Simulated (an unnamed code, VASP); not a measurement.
# Cross-check of TaInSe3 between VASP and the unnamed code, part 2 of 2

Aim: how closely do two programs agree when they are given the same cell, functional and k mesh? The cell is generated by rule, not measured, and may not be a known phase. The cell is taken from a series of runs on this material, whose earlier steps may have relaxed, scaled, displaced or heated it; both programs get it as it stands.

VASP 6.6.1 and the unnamed code.

So far. Step 2 (VASP: single point, PBEsol, pair 1): The run ends at a pressure of -0.04 GPa, with forces up to 0.19 eV/Å. Step 3 (unnamed code: single point, PBEsol, pair 1): The run ends at a pressure of -0.20 GPa, with forces up to 0.19 eV/Å.

### 5. VASP: single point, PBEsol, pair 2

Level of this step: PBEsol; plane waves and PAW (In_d, Ta_pv, Se); invented cell (VASP).

With cell and atoms fixed, the geometry can't cause a difference; cores, projectors, grids and the points listed under the comparison can.

INCAR

```
SYSTEM = TaInSe3
PREC = Accurate
ENCUT = 500
EDIFF = 1E-06
NELM = 120
ISMEAR = 1
SIGMA = 0.15
LREAL = .FALSE.
ALGO = Normal
GGA = PS
NBANDS = 52
LASPH = .TRUE.
LORBIT = 11
LWAVE = .FALSE.
LCHARG = .FALSE.
ISIF = 2
GGA_COMPAT = .FALSE.
KPAR = 2
```

POSCAR

```
TaInSe3
1.0
    5.0192521560      5.0192521560      0.0000000000
    5.0192521560      0.0000000000      5.0192521560
    5.0192521560      0.0000000000     -5.0192521560
In Ta Se
2 2 6
Direct
    0.0000000000      0.0000000000      0.0000000000
    0.0000000000      0.5000000000      0.5000000000
    0.5000000000      0.2500000000      0.7500000000
    0.5000000000      0.7500000000      0.2500000000
    0.4690066394      0.0309933606      0.0309933606
    0.5309933606      0.4690066394      0.4690066394
    0.0000000000      0.5154966803      0.9845033197
    0.0000000000      0.9845033197      0.5154966803
    0.5000000000      0.5154966803      0.9845033197
    0.5000000000      0.9845033197      0.5154966803
```

KPOINTS

```
Automatic mesh
0
Gamma
6 6 6
0 0 0
```

PAW data sets: In_d, Ta_pv and Se (PBE family, release 64).

Run with:

```console
$ mpirun -np 2 vasp_std
```

Numbers of over 12 decimals in the logs are rounded to 6 here.

Log:

```text
[banner, memory and clock lines left out]
running    2 mpi-ranks, on    1 nodes
[...]
[... a notice as in an earlier step ...]

 LDA part: xc-table for (Slater+PW92), standard interpolation
 POSCAR, INCAR and KPOINTS ok, starting setup
[...]
entering main loop
       N       E                     dE             d eps       ncg     rms          rms(c)
DAV:   1     0.810143791160E+03    0.81014E+03   -0.37268E+04  4792   0.158E+03
DAV:   2     0.575906755194E+02   -0.75255E+03   -0.72522E+03  5056   0.414E+02
DAV:   3    -0.543592389820E+02   -0.11195E+03   -0.10704E+03  6052   0.160E+02
DAV:   4    -0.616745850431E+02   -0.73153E+01   -0.72143E+01  5848   0.395E+01
[...]
DAV:  14    -0.577376334063E+02   -0.12900E-05   -0.13553E-05  6328   0.221E-02    0.824E-03
DAV:  15    -0.577376323065E+02    0.10998E-05   -0.44013E-06  4424   0.896E-03    0.206E-03
DAV:  16    -0.577376322132E+02    0.93320E-07   -0.34378E-07  2976   0.310E-03
   1 F= -.57737632E+02 E0= -.57734871E+02  d E =-.828261E-02
```

Parts of OUTCAR (step 5):

```text
  Total       -0.4450619     -0.4450619     -0.5252618     -0.1613814      0.0000000      0.0000000
  in kB       -2.8195767     -2.8195767     -3.3276631     -1.0223912      0.0000000      0.0000000
  external PRESSURE =      -2.9889389 kB  Pullay stress =       0.0000000 kB

 POSITION                                       TOTAL-FORCE (eV/Angst)
 -----------------------------------------------------------------------------------
      0.00000      0.00000      0.00000        -0.004777      0.004777     -0.000000
      5.01925      0.00000      0.00000         0.004777     -0.004777     -0.000000
      7.52888      2.50963     -2.50963         0.000000      0.000000     -0.000000
      7.52888      2.50963      2.50963        -0.000000      0.000000     -0.000000
      2.66519      2.35406      0.00000         0.210346     -0.210346     -0.000000
      7.37331      2.66519      0.00000        -0.210346      0.210346     -0.000000
      7.52888      0.00000     -2.35406         0.000000      0.000000      0.222205
      7.52888      0.00000      2.35406         0.000000      0.000000     -0.222205
     10.03850      2.50963     -2.35406         0.000000      0.000000      0.222205
     10.03850      2.50963      2.35406         0.000000      0.000000     -0.222205
 -----------------------------------------------------------------------------------
    total drift:                                0.000000      0.000000     -0.000000

  FREE ENERGIE OF THE ION-ELECTRON SYSTEM (eV)
  ---------------------------------------------------
  free  energy   TOTEN  =       -57.7376322132 eV

  energy  without entropy=      -57.7293496048  energy(sigma->0) =      -57.73487134

[... 2 parts as in an earlier step ...]

[... 1 further part left out ...]
[key lines of the parts left out:]
E-fermi :   3.9170
```

The run ends at a pressure of -0.30 GPa, with forces up to 0.30 eV/Å.

### 6. The unnamed code: single point, PBEsol, pair 2

The same cell, functional, mesh and smearing now go to the unnamed code, which takes its cutoff from its data sets.

The cell is taken from a series of runs on this material, whose earlier steps may have relaxed, scaled, displaced or heated it; both programs get it as it stands.

input.yaml

```yaml
crystal:
  lattice:
    - [5.019252156, 5.019252156, 0.0]
    - [5.019252156, 0.0, 5.019252156]
    - [5.019252156, 0.0, -5.019252156]
  atoms:
    - { symbol: In, position: [0.0, 0.0, 0.0] }
    - { symbol: In, position: [0.0, 0.5, 0.5] }
    - { symbol: Ta, position: [0.5, 0.25, 0.75] }
    - { symbol: Ta, position: [0.5, 0.75, 0.25] }
    - { symbol: Se, position: [0.4690066394, 0.0309933606, 1.0309933606] }
    - { symbol: Se, position: [0.5309933606, 0.4690066394, 0.4690066394] }
    - { symbol: Se, position: [0.0, 0.5154966803, -0.0154966803] }
    - { symbol: Se, position: [0.0, -0.0154966803, 0.5154966803] }
    - { symbol: Se, position: [0.5, 0.5154966803, -0.0154966803] }
    - { symbol: Se, position: [0.5, -0.0154966803, 0.5154966803] }
kpoints:
  mp_grid: { grid: [6, 6, 6] }
hamiltonian:
  xc: pbesol
scf:
  occupations: { method: methfessel_paxton, width: 0.15 }
output:
  forces: true
  stress: true
  eigenvalues: true
```

Run with:

```console
$ dft run input.yaml --threads 8 --pin off --max-ram 14336MiB --backend cpu --events-out ev --progress --plain --runs-dir out
```

Log:

```text
[...]
Crystal: 10 atoms, lattice volume = 252.899 Å³
Basis set: ecut = 420 eV, 4957 PW (Γ), exchange–correlation on 96×96×96 points (8 copies of the dense FFT grid, shifted against one another)
Bands: 89, of which v1, the nominal top of the filled ones, is band 74 counted from 1 (73 counted from 0)
Symmetry: 8 space group operations
[...]
k-points: 46 of 216
[...]
k-point 0: bands = [... 70 lower, 8.3877, 8.3953, 8.4074, 8.4395, 9.2110, 9.3035, 9.3433, 10.5148, ... 11 higher]
  k-point 1: bands = [... 70 lower, 8.1134, 8.9811, 8.9826, 9.0498, 9.0626, 9.2212, 9.2273, 10.5765, ... 11 higher]
  k-point 2: bands = [... 70 lower, 8.1525, 8.5754, 8.6151, 8.8358, 9.6856, 9.7235, 9.8593, 10.2959, ... 11 higher]
  k-point 45: bands = [... 70 lower, 7.7649, 7.7706, 8.6337, 8.7900, 9.5544, 10.6066, 10.8814, 10.9011, ... 11 higher]
[key lines of the parts left out:]
SCF converged after 7 iterations
Free energy (F): -63212.656043 eV
Fermi energy:    9.076077 eV
P = ⅓ Tr σ = -0.4534 GPa (-4.534 kbar)
```

Wall time 18 s (8 threads of Arm Neoverse N1, shared host).

The run ends at a pressure of -0.45 GPa, with forces up to 0.29 eV/Å.

### 7. Differences

What differs besides the data sets and the points named for the pairs above, as far as they apply: the data sets hold 148 valence electrons in the unnamed code (on its default PAW (the set named soft_2) files) and 84 in VASP. Total energies have different zeros and are not compared.

The two programs side by side:

```tsv
quantity	unnamed code	VASP	difference
pressure (GPa)	-0.45	-0.30	-0.15
```

Forces (eV/Å; atoms numbered as in POSCAR):

```tsv
atom	unnamed code x, y, z	VASP x, y, z
In1	-0.005, 0.005, 0.000	-0.005, 0.005, 0.000
In2	0.005, -0.005, 0.000	0.005, -0.005, 0.000
Ta3	0.000, 0.000, 0.000	0.000, 0.000, 0.000
Ta4	0.000, 0.000, 0.000	0.000, 0.000, 0.000
Se5	0.207, -0.207, 0.000	0.210, -0.210, 0.000
Se6	-0.207, 0.207, 0.000	-0.210, 0.210, 0.000
Se7	0.000, 0.000, 0.219	0.000, 0.000, 0.222
Se8	0.000, 0.000, -0.219	0.000, 0.000, -0.222
Se9	0.000, 0.000, 0.219	0.000, 0.000, 0.222
Se10	0.000, 0.000, -0.219	0.000, 0.000, -0.222
```

The forces differ by 1.8 meV/Å r.m.s., which is 1.6 % of the r.m.s. force of 0.112 eV/Å (both taken over all components).

### 8. The unnamed code: single point, PBEsol, pair 3

With cell and atoms fixed, the geometry can't cause a difference; cores, projectors, grids and the points listed under the comparison can.

The cell is taken from a series of runs on this material, whose earlier steps may have relaxed, scaled, displaced or heated it; both programs get it as it stands.

input.yaml

```yaml
crystal:
  lattice:
    - [5.019252156, 5.019252156, 0.0]
    - [5.019252156, 0.0, 5.019252156]
    - [5.019252156, 0.0, -5.019252156]
  atoms:
    - { symbol: In, position: [0.0, 0.0, 0.0] }
    - { symbol: In, position: [0.0, 0.5, 0.5] }
    - { symbol: Ta, position: [0.5, 0.25, 0.75] }
    - { symbol: Ta, position: [0.5, 0.75, 0.25] }
    - { symbol: Se, position: [0.4549187483, 0.0450812517, 1.0450812517] }
    - { symbol: Se, position: [0.5450812517, 0.4549187483, 0.4549187483] }
    - { symbol: Se, position: [0.0, 0.5225406259, -0.0225406259] }
    - { symbol: Se, position: [0.0, -0.0225406259, 0.5225406259] }
    - { symbol: Se, position: [0.5, 0.5225406259, -0.0225406259] }
    - { symbol: Se, position: [0.5, -0.0225406259, 0.5225406259] }
kpoints:
  mp_grid: { grid: [6, 6, 6] }
hamiltonian:
  xc: pbesol
scf:
  occupations: { method: methfessel_paxton, width: 0.15 }
output:
  forces: true
  stress: true
  eigenvalues: true
  write_density: true
  write_potential: true
  elf: true
  volumetric_format: npy
```

Log:

```text
[...]
Crystal: 10 atoms, lattice volume = 252.899 Å³
Basis set: ecut = 420 eV, 4957 PW (Γ), exchange–correlation on 96×96×96 points (8 copies of the dense FFT grid, shifted against one another)
Bands: 89, of which v1, the nominal top of the filled ones, is band 74 counted from 1 (73 counted from 0)
Symmetry: 8 space group operations
[...]
k-points: 46 of 216
[...]
k-point 0: bands = [... 70 lower, 8.3953, 8.3978, 8.4012, 8.4648, 9.0668, 9.2515, 9.3495, 10.3907, ... 11 higher]
  k-point 1: bands = [... 70 lower, 8.1158, 8.9304, 8.9504, 8.9727, 9.0629, 9.2503, 9.2825, 10.5065, ... 11 higher]
  k-point 2: bands = [... 70 lower, 8.1457, 8.5650, 8.6348, 8.7834, 9.6642, 9.7298, 9.8798, 10.3370, ... 11 higher]
  k-point 45: bands = [... 70 lower, 7.7248, 7.8164, 8.6436, 8.6893, 9.5258, 10.5285, 10.7478, 10.8049, ... 11 higher]
[key lines of the parts left out:]
SCF converged after 6 iterations
Free energy (F): -63212.796534 eV
Fermi energy:    9.056782 eV
P = ⅓ Tr σ = -0.9352 GPa (-9.352 kbar)
```

It took 21 s on 8 threads of Arm Neoverse N1, shared host.

The run ends at a pressure of -0.94 GPa, with forces up to 0.36 eV/Å.

### 9. VASP: single point, PBEsol, pair 3

The same cell, functional, mesh and smearing now go to VASP, with its own data sets.

INCAR is that of step 5.

POSCAR

```
TaInSe3
1.0
    5.0192521560      5.0192521560      0.0000000000
    5.0192521560      0.0000000000      5.0192521560
    5.0192521560      0.0000000000     -5.0192521560
In Ta Se
2 2 6
Direct
    0.0000000000      0.0000000000      0.0000000000
    0.0000000000      0.5000000000      0.5000000000
    0.5000000000      0.2500000000      0.7500000000
    0.5000000000      0.7500000000      0.2500000000
    0.4549187483      0.0450812517      0.0450812517
    0.5450812517      0.4549187483      0.4549187483
    0.0000000000      0.5225406259      0.9774593741
    0.0000000000      0.9774593741      0.5225406259
    0.5000000000      0.5225406259      0.9774593741
    0.5000000000      0.9774593741      0.5225406259
```

KPOINTS is that of step 5.

Run with:

```console
$ mpirun -np 2 vasp_std
```

Log:

```text
[... set-up lines as in an earlier step ...]
 entering main loop
       N       E                     dE             d eps       ncg     rms          rms(c)
DAV:   1     0.809638932016E+03    0.80964E+03   -0.37265E+04  4792   0.158E+03
DAV:   2     0.570634961224E+02   -0.75258E+03   -0.72514E+03  5048   0.414E+02
DAV:   3    -0.546250167036E+02   -0.11169E+03   -0.10692E+03  6032   0.160E+02
DAV:   4    -0.618217914070E+02   -0.71968E+01   -0.70949E+01  5848   0.393E+01
[...]
DAV:  14    -0.578805420336E+02   -0.14826E-05   -0.69749E-06  6040   0.159E-02    0.107E-02
DAV:  15    -0.578805399910E+02    0.20426E-05   -0.76715E-06  4708   0.102E-02    0.199E-03
DAV:  16    -0.578805400144E+02   -0.23345E-07   -0.51338E-07  2996   0.406E-03
   1 F= -.57880540E+02 E0= -.57879512E+02  d E =-.308412E-02
```

Parts of OUTCAR (step 9):

```text
  Total       -1.0897930     -1.0897930     -1.5473817     -0.2765289      0.0000000      0.0000000
  in kB       -6.9041079     -6.9041079     -9.8030448     -1.7518789      0.0000000      0.0000000
  external PRESSURE =      -7.8704202 kB  Pullay stress =       0.0000000 kB

 POSITION                                       TOTAL-FORCE (eV/Angst)
 -----------------------------------------------------------------------------------
      0.00000      0.00000      0.00000        -0.023414      0.023414      0.000000
      5.01925      0.00000      0.00000         0.023414     -0.023414      0.000000
      7.52888      2.50963     -2.50963        -0.000000      0.000000     -0.000000
      7.52888      2.50963      2.50963        -0.000000      0.000000     -0.000000
      2.73590      2.28335      0.00000         0.261041     -0.261041      0.000000
      7.30260      2.73590      0.00000        -0.261041      0.261041      0.000000
      7.52888      0.00000     -2.28335        -0.000000      0.000000      0.304047
      7.52888      0.00000      2.28335        -0.000000     -0.000000     -0.304047
     10.03850      2.50963     -2.28335        -0.000000      0.000000      0.304047
     10.03850      2.50963      2.28335        -0.000000      0.000000     -0.304047
 -----------------------------------------------------------------------------------
    total drift:                                0.000000     -0.000000      0.000000

  FREE ENERGIE OF THE ION-ELECTRON SYSTEM (eV)
  ---------------------------------------------------
  free  energy   TOTEN  =       -57.8805400144 eV

  energy  without entropy=      -57.8774558930  energy(sigma->0) =      -57.87951197

[... 2 parts as in an earlier step ...]

[... 1 further part left out ...]
[key lines of the parts left out:]
E-fermi :   3.8977
```

The run ends at a pressure of -0.79 GPa, with forces up to 0.37 eV/Å.

### 10. Comparison

What differs besides the data sets and the points named for the pairs above, as far as they apply: the data sets hold 148 valence electrons in the unnamed code (on its default PAW (the set named soft_2) files) and 84 in VASP. Total energies have different zeros and are not compared.

Both answers:

```tsv
quantity	unnamed code	VASP	difference
pressure (GPa)	-0.94	-0.79	-0.15
```

Forces (eV/Å; atoms numbered as in POSCAR):

```tsv
atom	unnamed code x, y, z	VASP x, y, z
In1	-0.023, 0.023, 0.000	-0.023, 0.023, 0.000
In2	0.023, -0.023, 0.000	0.023, -0.023, 0.000
Ta3	0.000, 0.000, 0.000	0.000, 0.000, 0.000
Ta4	0.000, 0.000, 0.000	0.000, 0.000, 0.000
Se5	0.256, -0.256, 0.000	0.261, -0.261, 0.000
Se6	-0.256, 0.256, 0.000	-0.261, 0.261, 0.000
Se7	0.000, 0.000, 0.299	0.000, 0.000, 0.304
Se8	0.000, 0.000, -0.299	0.000, 0.000, -0.304
Se9	0.000, 0.000, 0.299	0.000, 0.000, 0.304
Se10	0.000, 0.000, -0.299	0.000, 0.000, -0.304
```

The forces differ by 2.7 meV/Å r.m.s., which is 1.8 % of the r.m.s. force of 0.147 eV/Å (both taken over all components).

### 11. Summary of results

| Item | Value |
| --- | --- |
| r.m.s. force difference (single point, PBEsol, pair 1) | 0.99 meV/Å |
| r.m.s. force difference (single point, PBEsol, pair 2) | 1.8 meV/Å |
| r.m.s. force difference (single point, PBEsol, pair 3) | 2.7 meV/Å |

**Reading.** The r.m.s. force difference is 2.7 meV/Å (single point, PBEsol, pair 3), within the 12 meV/Å picked in this series as the mark of a large difference. The data sets hold unlike numbers of valence electrons (148 in the unnamed code and 84 in VASP), so part of the differences may come from the potentials. 2 further pairs of this series are not shown here. How closely two codes agree says nothing of how well the functional describes the real material.

[Lines on the potential files, build, host, timing and source positions are cut from VASP's logs without a mark.]

[Logs are printed without paths, hosts, clocks, repeated set-up lines and the standing remarks that a program may print on its own settings, such as how far it seeks lower states.]

[Hosts, paths, dates, database ids (printed as entryN), source tags and the programs' standing remarks are cut or masked in the printed files.]

[VASP runs that did not converge can be left out without a line of their own.]
